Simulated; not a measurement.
**Which site? Ga in place of In in random zinc-blende (Al, Ga, In)P solid solution (64 atoms)**

Aim: make Ga in place of In at several sites of random zinc-blende (Al, Ga, In)P solid solution (64 atoms), relax each, and compare their energies.

Program: an electronic-structure code. Level of theory: Kohn-Sham DFT, PBE, PAW (set soft_1), plane waves. Results are calculated unless marked as measured.

## Step 1: Set-up

The cell holds 64 atoms: 14 Ga, 32 P, 8 In and 10 Al. Cell: a = 11.130 Å, b = 11.130 Å, c = 11.130 Å, α = 90.0°, β = 90.0°, γ = 90.0°. It derives from AlP and InP and GaP. Zinc-blende lattice (a = 5.565 Å, the mean of the end members), 2 x 2 x 2 cells, metal sites filled at random with 10 Al, 14 Ga, 8 In; not relaxed, displaced by a Gaussian of 0.02 Å.

What the set-up can't give: Sampling is at Γ alone, for a cell whose shortest periodic width is 11 Å.

## Step 2: Single point at the start

The forces at the start show how far the geometry lies from a minimum of this functional.

input.yaml reads:

```yaml
crystal:
  lattice:
    - [11.13, 0.0, 0.0]
    - [0.0, 11.13, 0.0]
    - [0.0, 0.0, 11.13]
  atoms:
    - { symbol: Ga, position: [0.00018, 0.00069, 0.99895] }
    - { symbol: P, position: [0.12215, 0.12279, 0.12508] }
    - { symbol: In, position: [0.0001, 0.24797, 0.25393] }
    - { symbol: P, position: [0.12325, 0.37335, 0.37506] }
    - { symbol: Al, position: [0.25216, 0.99936, 0.24704] }
    - { symbol: P, position: [0.37687, 0.12648, 0.37812] }
    - { symbol: In, position: [0.25168, 0.24664, 0.00281] }
    - { symbol: P, position: [0.37565, 0.37524, 0.12494] }
    - { symbol: Ga, position: [0.99737, 0.00059, 0.49743] }
    - { symbol: P, position: [0.1258, 0.12799, 0.62416] }
    - { symbol: Ga, position: [0.00088, 0.24919, 0.75027] }
    - { symbol: P, position: [0.12511, 0.37452, 0.87211] }
    - { symbol: In, position: [0.25158, 0.00388, 0.7482] }
    - { symbol: P, position: [0.37334, 0.12326, 0.87395] }
    - { symbol: In, position: [0.24824, 0.24844, 0.50123] }
    - { symbol: P, position: [0.3784, 0.37696, 0.62423] }
    - { symbol: Al, position: [0.99732, 0.49764, 0.00344] }
    - { symbol: P, position: [0.12468, 0.62264, 0.12376] }
    - { symbol: Ga, position: [0.99996, 0.74888, 0.249] }
    - { symbol: P, position: [0.12412, 0.8775, 0.37521] }
    - { symbol: Ga, position: [0.2508, 0.50048, 0.24893] }
    - { symbol: P, position: [0.37306, 0.62308, 0.37284] }
    - { symbol: In, position: [0.24961, 0.75042, 0.00017] }
    - { symbol: P, position: [0.37531, 0.87378, 0.12055] }
    - { symbol: Al, position: [0.0001, 0.49895, 0.49733] }
    - { symbol: P, position: [0.12333, 0.62682, 0.62374] }
    - { symbol: Ga, position: [0.99899, 0.75161, 0.75212] }
    - { symbol: P, position: [0.12748, 0.87664, 0.87411] }
    - { symbol: In, position: [0.25179, 0.50118, 0.74957] }
    - { symbol: P, position: [0.37494, 0.62245, 0.87771] }
    - { symbol: Ga, position: [0.24814, 0.74798, 0.49914] }
    - { symbol: P, position: [0.37545, 0.87818, 0.62304] }
    - { symbol: Ga, position: [0.49736, 0.99781, 0.99862] }
    - { symbol: P, position: [0.62584, 0.12329, 0.12723] }
    - { symbol: Ga, position: [0.49629, 0.24877, 0.25344] }
    - { symbol: P, position: [0.62316, 0.37244, 0.37338] }
    - { symbol: Ga, position: [0.7499, 0.99847, 0.25021] }
    - { symbol: P, position: [0.87208, 0.12373, 0.3764] }
    - { symbol: Ga, position: [0.75112, 0.25007, 0.99991] }
    - { symbol: P, position: [0.87571, 0.37625, 0.12934] }
    - { symbol: Al, position: [0.49948, 0.9989, 0.49679] }
    - { symbol: P, position: [0.62112, 0.12832, 0.62311] }
    - { symbol: Al, position: [0.50162, 0.24818, 0.74786] }
    - { symbol: P, position: [0.62484, 0.37418, 0.87642] }
    - { symbol: Al, position: [0.75101, 0.99978, 0.74796] }
    - { symbol: P, position: [0.87462, 0.12267, 0.87816] }
    - { symbol: Al, position: [0.75005, 0.2508, 0.50144] }
    - { symbol: P, position: [0.87468, 0.37138, 0.62705] }
    - { symbol: Al, position: [0.5005, 0.5011, 0.00039] }
    - { symbol: P, position: [0.62615, 0.62478, 0.12674] }
    - { symbol: In, position: [0.49878, 0.74914, 0.25437] }
    - { symbol: P, position: [0.62623, 0.87486, 0.37686] }
    - { symbol: Ga, position: [0.74922, 0.49904, 0.24946] }
    - { symbol: P, position: [0.87422, 0.62298, 0.37887] }
    - { symbol: Ga, position: [0.75116, 0.75098, 0.00194] }
    - { symbol: P, position: [0.87587, 0.8739, 0.12858] }
    - { symbol: Ga, position: [0.49644, 0.5021, 0.50092] }
    - { symbol: P, position: [0.62161, 0.6271, 0.626] }
    - { symbol: Al, position: [0.50004, 0.75033, 0.74931] }
    - { symbol: P, position: [0.62577, 0.87516, 0.87624] }
    - { symbol: Al, position: [0.75291, 0.49958, 0.75168] }
    - { symbol: P, position: [0.87218, 0.62662, 0.87575] }
    - { symbol: In, position: [0.75005, 0.75112, 0.49944] }
    - { symbol: P, position: [0.87501, 0.87572, 0.62619] }
kpoints:
  mp_grid: { grid: [1, 1, 1] }
hamiltonian:
  xc: pbe
  pseudopotentials: { kind: paw, paw: { folder: soft_1 } }
scf:
  occupations: { method: fixed }
output:
  forces: true
```

Started as:

```bash
dft run input.yaml --threads 4 --pin off --max-ram 8192MiB --backend cpu --events-out ev --progress --plain --runs-dir out
```

Numbers of over 12 decimals in the logs are rounded to 6 here.

Log:

```text
Engine: dft, aarch64-unknown-linux-gnu
Pseudopotentials: kind: paw
Pseudopotential: Ga, paw, valence charge 13, recommended cutoff 420 eV (normal), soft_1/Ga.paw
Pseudopotential: P, paw, valence charge 5, recommended cutoff 420 eV (normal), soft_1/P.paw
Pseudopotential: In, paw, valence charge 13, recommended cutoff 420 eV (normal), soft_1/In.paw
Pseudopotential: Al, paw, valence charge 3, recommended cutoff 420 eV (normal), soft_1/Al.paw
[... 5 lines on functional and potentials left out ...]
Crystal: 64 atoms, lattice volume = 1378.750 Å³
Basis set: ecut = 420 eV, 26961 PW (Γ), exchange–correlation on 150×150×150 points (8 copies of the dense FFT grid, shifted against one another)
Bands: 302, of which v1, the nominal top of the filled ones, is band 238 counted from 1 (237 counted from 0)
Symmetry: 1 space group operations
Space group: P1 (ITA 1), of the structure as read, at distance tolerance 1.1e-4 Å
k-points: 1
[... 9 lines on functional and potentials left out ...]
Initial density: superposition of atomic densities (chi_scale 0.1, normalization cell, long waves kept (reshape's long-wave potential 0.05 eV rms))
Initial wavefunctions: pseudopotential atomic-orbital guess
Functional: x = pbe(κ = 0.804, μ = 0.219515), c = pbe(β = 0.066725)
SCF iter   1: F=—  HF=-127329.713711 eV  |F-HF|=—  |Δ(HF+E_count)|=         —  Δρ=4.46e-2  dr2=2.99e1  ethr=3.10e-3  ⟨swp⟩=6.0  Hψ=989  notcnv=0  defer=58
preconditioner: auto → Resta (q_TF=auto, 2.285 Å⁻¹)  ε∞=3.9  [insulator: Δε(μ)=1.894 eV  Ē_g=12.882 eV  n_scr=256 (ndim 8)  ℏωp=21.8 eV  f_vac=0.000  ε∞_Penn≈3.9]
SCF iter   2: F=—  HF=-127323.432044 eV  |F-HF|=—  |Δ(HF+E_count)|=    6.28e0  Δρ=2.47e-2  dr2=7.69e0  ethr=3.10e-3  ⟨swp⟩=2.0  Hψ=422  notcnv=0  defer=56
SCF iter   3: F=—  HF=-127322.293533 eV  |F-HF|=—  |Δ(HF+E_count)|=    1.14e0  Δρ=4.42e-3  dr2=3.00e-1  ethr=1.62e-3  ⟨swp⟩=2.0  Hψ=380  notcnv=0  defer=60
SCF iter   4: F=—  HF=-127322.353726 eV  |F-HF|=—  |Δ(HF+E_count)|=   6.02e-2  Δρ=2.57e-3  dr2=8.56e-2  ethr=6.29e-5  ⟨swp⟩=3.0  Hψ=492  notcnv=0  defer=62
SCF iter   5: F=—  HF=-127322.315677 eV  |F-HF|=—  |Δ(HF+E_count)|=   3.80e-2  Δρ=9.15e-4  dr2=1.08e-2  ethr=1.80e-5  ⟨swp⟩=3.0  Hψ=490  notcnv=0  defer=62
SCF iter   6: F=—  HF=-127322.331967 eV  |F-HF|=—  |Δ(HF+E_count)|=   1.63e-2  Δρ=1.77e-4  dr2=5.86e-4  ethr=2.27e-6  ⟨swp⟩=3.0  Hψ=617  notcnv=0  defer=62
SCF iter   7: F=—  HF=-127322.332587 eV  |F-HF|=—  |Δ(HF+E_count)|=   6.20e-4  Δρ=4.39e-5  dr2=3.54e-5  ethr=1.23e-7  ⟨swp⟩=2.0  Hψ=484  notcnv=0  defer=62
SCF iter   8: F=—  HF=-127322.331903 eV  |F-HF|=—  |Δ(HF+E_count)|=   6.84e-4  Δρ=1.81e-5  dr2=6.11e-6  ethr=7.43e-9  ⟨swp⟩=2.0  Hψ=540  notcnv=0  defer=62
SCF iter   9: F=—  HF=-127322.331909 eV  |F-HF|=—  |Δ(HF+E_count)|=   5.83e-6  Δρ=1.01e-5  dr2=1.11e-6  ethr=1.28e-9  ⟨swp⟩=2.0  Hψ=487  notcnv=0  defer=62
SCF iter  10: F=-127322.331909 eV  HF=-127322.331909 eV  |F-HF|=3.13e-8  |Δ(HF+E_count)|=   5.17e-7  Δρ=2.47e-6  dr2=9.90e-8  ethr=2.10e-11  ⟨swp⟩=4.0  Hψ=1167  notcnv=0
SCF 1 converged in 10 iterations: F = -127322.331909 eV  dr2 = 9.90e-8
  greatest PAW one-centre occupation: 0.994 electrons in one spin orbital (limit 2), on the Ga atom at site 8 (counted from 0), in its partial waves of l = 2
SCF converged after 10 iterations
Free energy (F): -127322.331909 eV
Harris-Foulkes:  -127322.331909 eV  (|F-HF|=3.13e-8)
Internal energy: -127322.331909 eV  (E = F + TS)
E sigma→0 (E₀):  -127322.331909 eV
Fermi energy:    6.532329 eV
--- Per-component energies (eV) ---
  E_band       = -1277.017091
  E_kinetic    = 5776.895855
  E_local      = -40512.293223  (includes V_loc(G=0)·N_el)
  E_nonlocal   = 2463.104719
  E_hartree    = 21493.837080
  E_xc         = -4744.002990
  E_vxc        = -3749.064835  (∫ρ·V_xc dr)
  E_paw        = -84139.499559  (= ΣΔE_a)
  E_vpaw       = -8243.325609  (= ΣTr[D̂ρ^β])
  E_aug_tail   = -0.001721  (compensation charges beyond the density's cutoff)
  E_ewald      = -27660.372069
  E_smearing   = -0.000000  (= −TS)
  E_closure    = -0.000000  (closes the sum)
  Σ components = -127322.331909   (vs F -127322.331909, Δ=0.00e0)
--- Forces (eV/Å), atoms counted from 1 ---
  atom   1  Ga    -0.02490604    -0.38444292     0.13609779
  atom   2  P      0.24321683    -1.72834738     0.14348764
  atom   3  In    -0.26875655    -0.15336672    -0.34971986
  atom   4  P      0.47105089     2.20097031     0.11807154
  atom   5  Al    -0.03690972     0.07757703     0.16204279
  atom   6  P      0.48852322    -1.37757423    -1.31101115
  atom   7  In    -0.41651386     0.35222418    -0.27302091
  atom   8  P      0.95878748     0.93479789     0.96707720
  atom   9  Ga     0.15136217     0.04437080     0.39965439
  atom  10  P     -2.46408034    -0.57270985     0.21604513
  atom  11  Ga    -0.12298000    -0.12650635     0.18821392
  atom  12  P     -1.72794603    -0.10451225     0.60816004
  atom  13  In    -0.43871324    -0.47805960    -0.24163956
  atom  14  P      2.42992781     0.47371155     0.19540188
[...]
atom  63  In     0.03705073    -0.22162023     0.48928112
  atom  64  P      0.97031311     0.94310173     0.80392181
  max |Σ_I F_I| component: 1.66e-5 eV/Å
```

Run time: 10 s. Hardware: 4 threads of Arm Neoverse V2, shared host; peak memory 1.4 GiB.

The r.m.s. force at the start is 0.67 eV/Å.

## Step 3: Relaxation

With the cell held, the atoms are moved downhill towards a nearby minimum.

input.yaml reads:

```yaml
crystal:
  lattice:
    - [11.13, 0.0, 0.0]
    - [0.0, 11.13, 0.0]
    - [0.0, 0.0, 11.13]
  atoms:
    [... the 64 atom lines of step 2 ...]
kpoints:
  mp_grid: { grid: [1, 1, 1] }
hamiltonian:
  xc: pbe
  pseudopotentials: { kind: paw, paw: { folder: soft_1 } }
scf:
  occupations: { method: fixed }
output:
  forces: true
relax:
  f_tol: 0.05
  max_steps: 120
```

Log:

```text
[...]
Crystal: 64 atoms, lattice volume = 1378.750 Å³
Basis set: ecut = 420 eV, 26961 PW (Γ), exchange–correlation on 150×150×150 points (8 copies of the dense FFT grid, shifted against one another)
Bands: 302, of which v1, the nominal top of the filled ones, is band 238 counted from 1 (237 counted from 0)
Symmetry: 1 space group operations
[...]
k-points: 1
[...]
SCF iter   1: F=—  HF=-127329.713712 eV  |F-HF|=—  |Δ(HF+E_count)|=         —  Δρ=4.46e-2  dr2=2.99e1  ethr=3.10e-3  ⟨swp⟩=6.0  Hψ=989  notcnv=0  defer=58
[...]
SCF iter   7: F=—  HF=-127322.331855 eV  |F-HF|=—  |Δ(HF+E_count)|=   6.33e-4  Δρ=4.40e-5  dr2=3.56e-5  ethr=1.23e-7  ⟨swp⟩=2.0  Hψ=484  notcnv=0  defer=62
SCF iter   8: F=-127322.331904 eV  HF=-127322.331903 eV  |F-HF|=5.97e-7  |Δ(HF+E_count)|=   4.78e-5  Δρ=1.80e-5  dr2=6.07e-6  ethr=7.48e-9  ⟨swp⟩=5.0  Hψ=868  notcnv=0
SCF 1 converged in 8 iterations: F = -127322.331904 eV  dr2 = 6.07e-6
[...]
relax step   1: F+E_penalty+E_count = -127322.33190382 eV  Δ(F+E_penalty+E_count) = +0.000e0 eV  max|allowed force component| = 2.464e0 eV/Å  Δτ_max = 0.0000 Å  (8 SCF iters, dr2 threshold 6.25e-5 eV, accepted)
[...]
relax step   2: F+E_penalty+E_count = -127325.55567947 eV  Δ(F+E_penalty+E_count) = -3.224e0 eV  max|allowed force component| = 2.781e-1 eV/Å  Δτ_max = 0.1949 Å  (6 SCF iters, dr2 threshold 1.00e-4 eV, accepted)
[...]
relax step   3: F+E_penalty+E_count = -127325.62665507 eV  Δ(F+E_penalty+E_count) = -7.098e-2 eV  max|allowed force component| = 6.316e-2 eV/Å  Δτ_max = 0.0319 Å  (6 SCF iters, dr2 threshold 4.83e-6 eV, accepted)
[...]
relax step   4: F+E_penalty+E_count = -127325.63102250 eV  Δ(F+E_penalty+E_count) = -4.367e-3 eV  max|allowed force component| = 6.287e-3 eV/Å  Δτ_max = 0.0120 Å  (6 SCF iters, accepted)
SCF converged after 6 iterations
Free energy (F): -127325.631023 eV
[...]
Internal energy: -127325.631023 eV  (E = F + TS)
E sigma→0 (E₀):  -127325.631023 eV
Fermi energy:    6.511515 eV
[...]
Σ components = -127325.631023   (vs F -127325.631023, Δ=0.00e0)
--- Forces (eV/Å), atoms counted from 1 ---
  atom   1  Ga     0.00079802    -0.00022779     0.00055792
  atom   2  P     -0.00024897     0.00050356    -0.00186370
  atom   3  In     0.00447966    -0.00070197    -0.00180827
  atom   4  P     -0.00215250    -0.00031720     0.00264039
[...]
atom  64  P     -0.00393229    -0.00096399    -0.00182439
  max |Σ_I F_I| component: 5.56e-5 eV/Å
--- Relaxed structure (4 steps of the walk, 4 accepted, 0 SCFs on fresh bases) ---
  F+E_penalty+E_count = -127325.63102250 eV   max|allowed force component| = 6.287e-3 eV/Å
  atoms:
    - { symbol: Ga, position: [-0.00755375, -0.00277203, 1.000556] }
    - { symbol: P, position: [0.122562, 0.109843, 0.125740] }
    - { symbol: In, position: [-0.00428269, 0.249950, 0.250759] }
    - { symbol: P, position: [0.123892, 0.387541, 0.376939] }
[...]
- { symbol: P, position: [0.878498, 0.882371, 0.633628] }
```

It took 28 s on 4 threads; peak memory 1.4 GiB.

The relaxation converged after 4 steps, 3.30 eV below its start, with a largest force component of 0.0063 eV/Å.

## Step 4: Single point at the relaxed geometry

The electronic structure is read at the final geometry, in a run of its own.

input.yaml reads:

```yaml
crystal:
  lattice:
    - [11.13, 0.0, 0.0]
    - [0.0, 11.13, 0.0]
    - [0.0, 0.0, 11.13]
  atoms:
    - { symbol: Ga, position: [0.99245, 0.99723, 0.00056] }
    - { symbol: P, position: [0.12256, 0.10984, 0.12574] }
    - { symbol: In, position: [0.99572, 0.24995, 0.25076] }
    - { symbol: P, position: [0.12389, 0.38754, 0.37694] }
    - { symbol: Al, position: [0.24981, 0.9981, 0.25129] }
    - { symbol: P, position: [0.38195, 0.11797, 0.36739] }
    [... 52 atom lines left out ...]
    - { symbol: Al, position: [0.50416, 0.74932, 0.75015] }
    - { symbol: P, position: [0.62722, 0.87483, 0.87458] }
    - { symbol: Al, position: [0.7496, 0.49765, 0.75179] }
    - { symbol: P, position: [0.87302, 0.62491, 0.87287] }
    - { symbol: In, position: [0.75115, 0.74941, 0.50265] }
    - { symbol: P, position: [0.8785, 0.88237, 0.63363] }
kpoints:
  mp_grid: { grid: [1, 1, 1] }
hamiltonian:
  xc: pbe
  pseudopotentials: { kind: paw, paw: { folder: soft_1 } }
scf:
  occupations: { method: fixed }
output:
  forces: true
  stress: true
  populations: true
  dos:
    method: { smearing: { sigma: 0.08 } }
    de: 0.1
    projected: { site_lists: { Al: [Al], Ga: [Ga], In: [In], P: [P] } }
  eigenvalues: true
  write_density: true
  write_potential: true
  volumetric_format: npy
```

Log:

```text
[...]
Crystal: 64 atoms, lattice volume = 1378.750 Å³
Basis set: ecut = 420 eV, 26961 PW (Γ), exchange–correlation on 150×150×150 points (8 copies of the dense FFT grid, shifted against one another)
Bands: 302, of which v1, the nominal top of the filled ones, is band 238 counted from 1 (237 counted from 0)
Symmetry: 1 space group operations
[...]
k-points: 1
[...]
SCF iter   1: F=—  HF=-127333.096247 eV  |F-HF|=—  |Δ(HF+E_count)|=         —  Δρ=4.47e-2  dr2=3.00e1  ethr=3.10e-3  ⟨swp⟩=6.0  Hψ=1123  notcnv=0  defer=56
[...]
SCF iter  11: F=-127325.631021 eV  HF=-127325.631021 eV  |F-HF|=2.35e-8  |Δ(HF+E_count)|=   3.04e-9  Δρ=8.93e-7  dr2=1.66e-8  ethr=2.10e-11  ⟨swp⟩=31.0  Hψ=3712  notcnv=0
SCF 1 converged in 11 iterations: F = -127325.631021 eV  dr2 = 1.66e-8
[...]
SCF converged after 11 iterations
Free energy (F): -127325.631021 eV
[...]
Internal energy: -127325.631021 eV  (E = F + TS)
E sigma→0 (E₀):  -127325.631021 eV
Fermi energy:    6.511493 eV
[...]
--- Forces (eV/Å), atoms counted from 1 ---
  atom   1  Ga     0.00008114    -0.00056462     0.00021012
  atom   2  P      0.00023374     0.00119190    -0.00171177
  atom   3  In     0.00386060    -0.00081050    -0.00189681
  atom   4  P     -0.00208837    -0.00025443     0.00285470
  atom   5  Al     0.00061099    -0.00151522     0.00236664
  atom   6  P     -0.00060296    -0.00148271    -0.00225016
  atom   7  In     0.00195048    -0.00437111    -0.00184629
  atom   8  P      0.00048803    -0.00049231     0.00106408
  atom   9  Ga     0.00112193     0.00126534     0.00294958
  atom  10  P     -0.00211811    -0.00212625     0.00025685
  atom  11  Ga     0.00359285     0.00095034     0.00030633
  atom  12  P     -0.00159040    -0.00063804    -0.00077256
  atom  13  In    -0.00086210     0.00148279     0.00291845
  atom  14  P      0.00143852     0.00034420     0.00217179
[...]
atom  63  In     0.00087078    -0.00251180    -0.00020051
  atom  64  P     -0.00424168    -0.00115356    -0.00214688
  max |Σ_I F_I| component: 6.17e-6 eV/Å
--- Stress (GPa, compression-positive) ---
        2.604916       0.034225      -0.006470
        0.034229       2.516486      -0.032833
       -0.006469      -0.032837       2.479667
  P = ⅓ Tr σ = 2.5337 GPa (25.337 kbar)
--- Band table (eV) ---
[...]
--- Löwdin populations: 64 sites ---
  site symbol       q [e]
     0     Ga     12.8546
     1      P      5.2693
     2     In     12.6558
[...]
63      P      5.2155
  spilling = 0.003303 (of n_electrons = 476.000000)
```

Run time: 19 s. Hardware: 4 threads; peak memory 1.5 GiB; 70 s of CPU time.

Numbers from this run:

```yaml
free_energy: -127325.6310 eV
free_energy_per_atom: -1989.4630 eV/atom
scf_cycles: 11
pressure: 2.534 GPa
r_m_s_force_component: 0.00197 eV/Å
longest_force: 0.00704 eV/Å
fermi_energy: 6.511 eV
spacing_of_highest_filled_and_lowest_empty_level: 1.545 eV
spilling_of_the_projection: 0.003303
```

(Continued in part 2 of 2.)

[Logs are printed without paths, hosts, clocks, repeated set-up lines and the standing remarks that a program may print on its own settings, such as how far it seeks lower states.]

[Hosts, paths, dates, database ids (printed as entryN), source tags and the programs' standing remarks are cut or masked in the printed files.]
